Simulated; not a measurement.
## ScTl₃SbBr₃: competing structures

Level of theory: DFT PBE, scalar-relativistic, plane waves, PAW. All cells share a 420 eV cutoff and Γ-centred k meshes spaced at most about 0.3 Å⁻¹ (about 0.25 or finer for metals, 2π included). No spin polarisation.

Formation energies are uncorrected and refer to the elements' standard structures at the same level. The references include crystalline Br.

These are static total energies at zero pressure. Only the structures computed here compete, so a lower one can exist. No dispersion correction is applied, so the spacing and binding between layers, chains or molecules are poorly described (P4/mmm at 37.3 Å³/atom), and this can change margins and order among such cells. Spin–orbit coupling, which can matter for Sb and Tl, is left out. Kohn–Sham gaps at this level usually fall short of measured ones. The missing spin–orbit coupling can work the other way here. The reference form of Br is held partly by dispersion forces, which this level lacks.

Invented guesses were relaxed alike, and ends that match in structure were merged. ΔE counts from the first row. Coordination counts Br or Sb atoms around Sc and Tl (for each partner element, those within 1.25 times its shortest distance or 1.15 times the sum of covalent radii, where it is the nearest in units of that sum or under 1.3; the shortest distance is added where it is long for a bond; a slash parts the counts of unlike sites).

| # | reached from | type and space group | atoms | Å³/atom | coordination | ΔE (meV/atom) | gap on mesh (eV) |
| --- | --- | --- | --- | --- | --- | --- | --- |
| 1 | Li3CuOF3 type (P4/mmm) | P4/mmm (No. 123) | 8 | 37.3 | Sc 6, Tl 4 from 3.2 Å/5 | 0 | 0.17 |
| 2 | Li3CuOF3 type (P4/mmm) | P4/mmm (No. 123) | 8 | 35.5 | Sc 4, Tl 4 from 3.2 Å/4+2 | 176 | 0.00 |
| 3 | random cell | Cmmm (No. 65) | 8 | 35.4 | Sc 4, Tl 2 from 3.5 Å/4 | 219 | 0.00 |

The lowest: Space group P4/mmm (No. 123), tetragonal, a = 4.514 Å, c = 14.636 Å. Sc is surrounded by 2 Br at 2.70 Å and 4 Sb at 3.19 Å; Tl on a site of symmetry 4mm has 1 Sb at 3.15 Å and 4 Br at 3.22 Å; around Tl on a site of symmetry 4/mmm lie 4 Br at 3.19 Å; Sb has 2 Tl at 3.15 Å and 4 Sc at 3.19 Å; Br on a site of symmetry 4mm is surrounded by 1 Sc at 2.70 Å and 4 Tl at 3.22 Å; 1 more site not described. Its energy over the elements is −0.792 eV/atom. Whether it is stable depends on the other phases of the system, which aren't compared here. An observed structure of this formula, if there is one, may be missing.

```
Sc Tl Sb Br
1.0
     4.51423    0.00000    0.00000
     0.00000    4.51423    0.00000
     0.00000    0.00000   14.63638
Sc Tl Sb Br
1 3 1 3
Direct
  0.00000 0.00000 0.00000
  0.50000 0.50000 0.21538
  0.00000 0.00000 0.50000
  0.50000 0.50000 0.78462
  0.50000 0.50000 0.00000
  0.00000 0.00000 0.18479
  0.50000 0.50000 0.50000
  0.00000 0.00000 0.81521
```

The second: Space group P4/mmm (No. 123), tetragonal, a = 4.207 Å, c = 16.063 Å. Sc is surrounded by 4 Sb at 2.98 Å and 2 Tl at 3.28 Å; Tl on a site of symmetry 4mm has 4 Br at 3.21 Å and 1 Sc at 3.28 Å; Sb is surrounded by 4 Sc at 2.98 Å; around Br on a site of symmetry 4mm lie 4 Tl at 3.21 Å and 1 Tl at 3.54 Å; 2 more sites not described. Counting Br or Sb atoms around Sc and Tl, the first has Sc 6, Tl 4 from 3.2 Å/5 and the second has Sc 4, Tl 4 from 3.2 Å/4+2. Cells relaxed within their symmetry can be saddle points.

```yaml
crystal:
  lattice:
    - [4.20732, 0.00000, 0.00000]
    - [0.00000, 4.20732, 0.00000]
    - [0.00000, 0.00000, 16.06313]
  atoms:
    - { symbol: Sc, position: [0.00000, 0.00000, 0.00000] }
    - { symbol: Tl, position: [0.00000, 0.00000, 0.20397] }
    - { symbol: Tl, position: [0.50000, 0.50000, 0.50000] }
    - { symbol: Tl, position: [0.00000, 0.00000, 0.79603] }
    - { symbol: Sb, position: [0.50000, 0.50000, 0.00000] }
    - { symbol: Br, position: [0.50000, 0.50000, 0.27976] }
    - { symbol: Br, position: [0.00000, 0.00000, 0.50000] }
    - { symbol: Br, position: [0.50000, 0.50000, 0.72024] }
```

Some types were kept out of the candidates beforehand, so the set may lack a known form.
